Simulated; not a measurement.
Input and command of a calculation (plane waves; scalar-relativistic PAW potentials unless the input names others):

```yaml
crystal:
  lattice:
    - [5.1398453261, 0.0, 0.0]
    - [0.0, 6.2777447085, 0.0]
    - [0.0, 0.0, 3.6445917779]
  atoms:
    - { symbol: Ta, position: [0.2098071059, 0.3608237166, 0.0] }
    - { symbol: Ta, position: [0.7901928941, 0.6391762834, 0.0] }
    - { symbol: Ta, position: [0.7098071059, 0.1391762834, 0.5] }
    - { symbol: Ta, position: [0.2901928941, 0.8608237166, 0.5] }
    - { symbol: Se, position: [0.0, 0.0, 0.0] }
    - { symbol: Se, position: [0.5, 0.5, 0.5] }
basis:
  ecutwfc: 420
  xc_grid: 2
kpoints:
  mp_grid: { grid: [8, 6, 10] }
hamiltonian:
  xc: pbe
scf:
  occupations: { method: gaussian, width: 0.1 }
  mixing: { preconditioner: kerker }
output:
  forces: true
  eigenvalues: true
  stress: true
```

```bash
dft run input.yaml --threads 1 --pin off --max-ram 2560MiB --backend cpu --events-out ev --progress --plain --runs-dir out
```

Abridged log:
```
Basis set: ecut = 420 eV, 2301 PW (Γ), exchange–correlation on 72×90×50 points (8 copies of the dense FFT grid, shifted against one another)
Bands: 51, of which v1, the nominal top of the filled ones, is band 42 counted from 1 (41 counted from 0)
Symmetry: 8 space group operations
k-points: 120 of 480
SCF iter   1: F=—  HF=-50664.643200 eV  |F-HF|=—  |Δ(HF+E_count)|=         —  Δρ=6.26e-3  dr2=3.50e-2  ethr=1.77e-3  ⟨swp⟩=5.7  Hψ=23283  notcnv=0
SCF iter   2: F=—  HF=-50664.640968 eV  |F-HF|=—  |Δ(HF+E_count)|=   2.23e-3  Δρ=3.83e-3  dr2=1.46e-2  ethr=4.16e-5  ⟨swp⟩=1.1  Hψ=7099  notcnv=0  defer=2
SCF iter   3: F=—  HF=-50664.639067 eV  |F-HF|=—  |Δ(HF+E_count)|=   1.90e-3  Δρ=5.38e-4  dr2=5.37e-4  ethr=1.74e-5  ⟨swp⟩=2.0  Hψ=7413  notcnv=0  defer=2
SCF iter   4: F=—  HF=-50664.638893 eV  |F-HF|=—  |Δ(HF+E_count)|=   1.74e-4  Δρ=3.27e-4  dr2=9.46e-5  ethr=6.39e-7  ⟨swp⟩=2.0  Hψ=10361  notcnv=0  defer=2
SCF iter   5: F=—  HF=-50664.638841 eV  |F-HF|=—  |Δ(HF+E_count)|=   5.19e-5  Δρ=5.88e-5  dr2=3.39e-6  ethr=1.13e-7  ⟨swp⟩=2.0  Hψ=10418  notcnv=0  defer=2
SCF iter   6: F=—  HF=-50664.638841 eV  |F-HF|=—  |Δ(HF+E_count)|=   3.66e-7  Δρ=1.62e-5  dr2=3.99e-7  ethr=4.03e-9  ⟨swp⟩=2.0  Hψ=10310  notcnv=0  defer=2
SCF iter   7: F=-50664.638841 eV  HF=-50664.638841 eV  |F-HF|=7.46e-9  |Δ(HF+E_count)|=   2.82e-8  Δρ=3.92e-6  dr2=2.64e-8  ethr=1.19e-10  ⟨swp⟩=9.0  Hψ=25037  notcnv=0
SCF 1 converged in 7 iterations: F = -50664.638841 eV  dr2 = 2.64e-8
SCF converged after 7 iterations
Free energy (F): -50664.638841 eV
Harris-Foulkes:  -50664.638841 eV  (|F-HF|=7.46e-9)
Internal energy: -50664.616545 eV  (E = F + TS)
E sigma→0 (E₀):  -50664.627693 eV
Entropy (-TS):   -0.022296 eV (-3.716 meV/atom)
Fermi energy:    16.361578 eV
--- Forces (eV/Å), atoms counted from 1 ---
  atom   1  Ta     0.00127506    -0.00506786     0.00000000
  atom   2  Ta    -0.00127506     0.00506786     0.00000000
  atom   3  Ta     0.00127506     0.00506786     0.00000000
  atom   4  Ta    -0.00127506    -0.00506786     0.00000000
  atom   5  Se     0.00000000     0.00000000     0.00000000
  atom   6  Se     0.00000000     0.00000000     0.00000000
--- Stress (GPa, compression-positive) ---
        0.006083       0.000000       0.000000
        0.000000      -0.010982       0.000000
        0.000000       0.000000       0.026658
  P = ⅓ Tr σ = 0.0073 GPa (0.073 kbar)
```

Apart from outputs, empty bands and the relaxation, which only the reference makes, the input differs from a reference run on usual settings in scf.mixing.preconditioner: not typed → "kerker"; basis.xc_grid: not typed → 2. The reference, at the same geometry, ended its own course with pressure 0.01 GPa, largest force 0.005 eV/Å, no gap on the mesh. This run converged in 7 SCF iterations with an energy at zero smearing within 0.01 meV/atom of the reference's, pressure 0.01 GPa, largest force 0.005 eV/Å, no gap on the mesh.

It took 40 s on 1 thread of Arm Neoverse V1, on a shared host, peak memory 0.7 GiB.